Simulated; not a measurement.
# Co3W: the cost of one run

Computed with an electronic-structure code (DFT PBE, scalar-relativistic, plane waves, PAW, unless a step's input says otherwise).

1 further run of the same task is left out (it didn't finish).

## 1. The system as given

Symmetry: Cmmm, No. 65, orthorhombic system. The conventional cell has a = 5.143 Å, b = 7.114 Å, c = 2.629 Å, α = 90.00°, β = 90.00°, γ = 90.00°. Co (site symmetry mmm) is surrounded by 10 Co at 2.56 to 2.63 Å and 2 W at 2.57 Å. Co (site symmetry 2/m) has 8 Co at 2.56 to 2.63 Å and 4 W at 2.56 Å as nearest neighbours. W (site symmetry mmm) is surrounded by 10 Co at 2.56 to 2.57 Å and 2 W at 2.63 Å.

Coordinates:

```xyz
4
Lattice="2.5715 -3.5570 0.0000 2.5715 3.5570 0.0000 0.0000 0.0000 2.6291" Properties=species:S:1:pos:R:3 pbc="T T T"
Co    0.0000    0.0000    0.0000
Co    1.2858    1.7785    1.3146
Co    1.2858   -1.7785    1.3146
W     2.5715    0.0000    0.0000
```

It is the end of an earlier relaxation with the same method, from a generated guess; it is a trial structure. At a tolerance of 0.05 Å it has space group Cmmm (No. 65); it has 12.02 Å³/atom, an uncorrected energy of +0.12 eV/atom over the elements.

## 2. Bands, states and charges

The input, input.yaml:

```yaml
crystal:
  lattice:
    - [2.5715214504, -3.5570008631, 0.0]
    - [2.5715214504, 3.5570008631, 0.0]
    - [0.0, 0.0, 2.6291126425]
  atoms:
    - { symbol: Co, position: [0.0, 0.0, 0.0], spin: -1.5 }
    - { symbol: Co, position: [0.0, 0.5, 0.5], spin: -0.74 }
    - { symbol: Co, position: [0.5, 0.0, 0.5], spin: -0.74 }
    - { symbol: W, position: [0.5, 0.5, 0.0] }
basis:
  ecutwfc: 420
kpoints:
  mp_grid: { grid: [12, 12, 18] }
  band_path:
    path:
      - [[0.0, 0.0, 0.0], [-0.5, 0.5, 0.0], [-0.38066292, 0.61933708, 0.0]]
      - [[0.38066292, 0.38066292, 0.0], [0.0, 0.0, 0.0], [0.0, 0.0, 0.5], [0.38066292, 0.38066292, 0.5]]
      - [[-0.38066292, 0.61933708, 0.5], [-0.5, 0.5, 0.5], [-0.5, 0.5, 0.0]]
      - [[0.0, 0.0, 0.0], [0.0, 0.5, 0.0], [0.0, 0.5, 0.5], [0.0, 0.0, 0.5], [-0.5, 0.5, 0.5]]
    npoints: 14
hamiltonian:
  xc: pbe
scf:
  occupations: { method: gaussian, width: 0.1 }
  n_extra_bands: 10
output:
  forces: true
  stress: true
  eigenvalues: true
  populations: true
  dos: { projected: true, de: 0.02, nscf_kmesh: { grid: [15, 15, 22] } }
  bader: true
  write_density: true
  write_potential: true
  elf: true
  volumetric_format: npy
magnetization:
  spin_polarized: true
checkpoint:
  read: start.run
  write: ck
  compress: false
  write_wavefunctions: false
  write_every: 100000
```

Run with:

```
dft run input.yaml --threads 4 --pin off --max-ram 8192MiB --backend cpu --events-out ev --progress --plain --runs-dir out
```

What time and memory should one allow on 4 threads of Intel Xeon at 2.70GHz, shared host?

About 77 s, with a peak of 1.5 GiB.
